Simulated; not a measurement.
Computed with an electronic-structure code, DFT PBE, scalar-relativistic, plane waves, PAW. Settings: cutoff 420 eV, Γ-centred meshes spaced at most about 0.3 Å⁻¹, and about 0.25 Å⁻¹ or finer for metals (2π included), Gaussian smearing. No spin polarisation.

Each guess is relaxed in cell and atoms at zero pressure, on a coarse mesh first where it starts far from rest and then on a converged one. The steps can't lower the symmetry of the start, but it can rise. Energies are static (0 K, no zero-point motion).

Two unrelaxed guesses for GaB3Sb4:

Guess 1.

```
CELL_PARAMETERS angstrom
3.84134 0.00000 0.00000
-1.92067 3.32670 0.00000
0.00000 0.00000 12.68374
ATOMIC_POSITIONS crystal
Ga 0.66667 0.33333 0.25034
B 0.66667 0.33333 0.75034
B 0.33333 0.66667 0.00034
B 0.33333 0.66667 0.50034
Sb 0.66667 0.33333 0.43711
Sb 0.66667 0.33333 0.93711
Sb 0.33333 0.66667 0.18711
Sb 0.33333 0.66667 0.68711
```

Guess 2.

```
CELL_PARAMETERS angstrom
3.85537 0.00000 0.00000
0.00000 3.85537 5.45232
0.00000 -3.85537 5.45232
ATOMIC_POSITIONS crystal
Ga 0.50000 0.50000 0.50000
B 0.00000 0.50000 0.00000
B 0.50000 0.00000 0.00000
B 0.00000 0.00000 0.50000
Sb 0.50000 0.62500 0.12500
Sb 0.00000 0.12500 0.12500
Sb 0.00000 0.62500 0.62500
Sb 0.50000 0.12500 0.62500
```

Task: Do they relax into the same structure? If not, which is lower?

Result: No. Guess 1 ends lower, by 13 meV/atom. Guess 1: P3m1 at 20.3 Å³/atom → P3m1 at 20.8 Å³/atom; Guess 2: Amm2 at 20.3 Å³/atom → Amm2 at 21.0 Å³/atom. Counting Sb atoms around B and Ga (those within 1.25 times the shortest such distance or 1.15 times the sum of covalent radii), the end of guess 1 and the end of guess 2 both have Ga 4, B 4. End of guess 1. Conventional cell: a = 3.847 Å, c = 12.977 Å. Around Ga lie 4 Sb at 2.54–2.65 Å; around B on its first site lie 4 Sb at 2.30–2.34 Å; Sb on its first site has 3 B at 2.34 Å and 1 Ga at 2.65 Å; 5 more sites not described. End of guess 2. Conventional cell: a = 3.877 Å, b = 7.823 Å, c = 11.099 Å. Ga is surrounded by 4 Sb at 2.52–2.54 Å; B on a site of symmetry m is surrounded by 4 Sb at 2.28–2.42 Å; Sb on a site of symmetry m has 3 B at 2.33–2.34 Å and 1 Ga at 2.54 Å; 3 more sites not described.

Ends held by symmetry can be saddle points. Neither end is the lowest form computed: that has Ga and B ordered on zinc blende sites, space group I-42m (No. 121) and lies 35 meV/atom below the better end. Even the lowest of the cells shown lies +0.37 eV/atom against the elements. For metals, differences of a few meV/atom aren't resolved. These runs have no spin–orbit coupling, which can matter for Sb. Some candidate types were left out of the draw beforehand, so a known form may be missing.
